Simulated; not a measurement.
The calculation used DFT PBE, scalar-relativistic, plane waves, PAW. All cells share a 420 eV cutoff and Γ-centred k meshes spaced about 0.3 Å⁻¹ or finer (0.25 for metals, 2π included). No spin polarisation.

All energies are static (0 K, no zero-point motion).

Two forms of Ga₂PtCl₄ were relaxed alike.

A. Space group P4/mmm (No. 123), tetragonal, a = 6.982 Å, c = 4.010 Å. Ga has 8 Cl at 3.18 Å (long contacts); Pt has 4 Cl at 2.32 Å; Cl has 1 Pt at 2.32 Å and 4 Ga at 3.18 Å.

B. Space group Amm2 (No. 38), orthorhombic, a = 4.483 Å, b = 10.643 Å, c = 10.165 Å. Ga has 1 Cl at 2.53 Å and 2 Cl at 2.96 Å; Pt has 4 Cl at 2.32–2.33 Å; Cl on a site of symmetry m is surrounded by 1 Pt at 2.32 Å and 2 Ga at 2.96 Å; Cl on a site of symmetry mm2 has 2 Ga at 2.53 Å; Cl on a second site of symmetry mm2 has 2 Pt at 2.33 Å.

Task: Which would you expect to be lower, and how large is the difference?

Result: A is lower, by 96 meV/atom. A has space group P4/mmm (No. 123), 27.9 Å³/atom and a gap of 1.10 eV on its mesh; B has space group Amm2 (No. 38), 34.6 Å³/atom and a gap of 0.32 eV. Counting Cl atoms around Ga and Pt (those within 1.25 times the shortest such distance or 1.15 times the sum of covalent radii; a plus sign parts nearer from farther groups; the shortest distance is added where it is long for a bond), A has Ga 8 from 3.2 Å, Pt 4 and B has Ga 1+2, Pt 4. Both come from trial cells of a structure search.

No dispersion correction is applied, so the spacing and binding between layers, chains or molecules are poorly described (P4/mmm, Amm2), and this can change margins and order among such cells. These runs have no spin–orbit coupling, which can matter for Pt. Kohn–Sham gaps at this level usually fall short of measured ones. Trial moments fell under 0.15 μB along the way in Amm2; another start might hold them. Small gaps are read on the mesh alone, and bands can cross between its points. A has imaginary phonons (to 27i cm⁻¹), so it is a saddle point at this level. A kick in its own cell came back all the same. With atoms moved at random, B came back.

Wall times, where recorded: PBE single point (2 runs, 7 atoms), 19 to 21 s each on one thread; PBE cell relaxation (2 runs, 7 atoms), 20 to 35 s each on one thread; PBE phonon run, 1.9 min on 3 threads. They ran on AMD EPYC 9R45 (Zen 5). Launch command of the longest: `dft run input.yaml --threads 3 --pin off --max-ram 7680MiB --backend cpu --events-out ev --progress --plain --runs-dir out`. This isn't a like-for-like benchmark. The hosts were shared, and the program was a development build.
